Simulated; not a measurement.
## Kick test of a cell of YPt₂

The cell was reached from a generator's guess, though it ends in a space group that the part of the Crystallography Open Database at hand lists for this formula.

The calculation used an electronic-structure code, DFT PBE, scalar-relativistic, plane waves, PAW. Settings: cutoff 420 eV, Γ-centred mesh 8×8×8 on the computed 6-atom cell, Gaussian smearing of 0.10 eV; no spin polarisation.

The cell below (6 atoms, space group Fd-3m (No. 227)) is relaxed within its symmetry.

```
Y Pt
1.0
     0.00000    3.84741    3.84741
     3.84741    0.00000    3.84741
     3.84741    3.84741    0.00000
Y Pt
2 4
Direct
  0.50000 0.50000 0.50000
  0.75000 0.75000 0.75000
  0.62500 0.12500 0.12500
  0.12500 0.12500 0.62500
  0.12500 0.62500 0.12500
  0.12500 0.12500 0.12500
```

For the test a repeat of it with 12 atoms (edges 5.44, 5.44, 9.42 Å) was strained at random (σ = 1.5 % a component), the atoms were moved at random (σ = 0.15 Å), and all was relaxed again on a coarse 6×6×6 mesh (in the run’s order of axes) with 0.20 eV smearing, with no symmetry imposed.

Spin–orbit coupling, which can matter for Pt, is left out.

Task: Is the structure stable against such a distortion?

Result: It returns, within 1 meV/atom of the unmoved cell on that mesh and with the same symmetry when read at 0.1 Å (P1 at 0.01 Å, so small strains and shifts remain). No instability shows in this cell; modes of other wave vectors, which need another repeat, aren't tested.

Wall times, where recorded: PBE single point (12 atoms), 18 s; PBE cell relaxation (2 runs, 6 to 12 atoms), 19 s to 12 min each. They ran on one thread of Intel Xeon 6975P-C (Granite Rapids). Launch command: `dft run input.yaml --threads 1 --pin off --max-ram 2560MiB --backend cpu --events-out ev --progress --plain --runs-dir out`. This isn't a like-for-like benchmark. The hosts were shared with other jobs. The program was a development build.
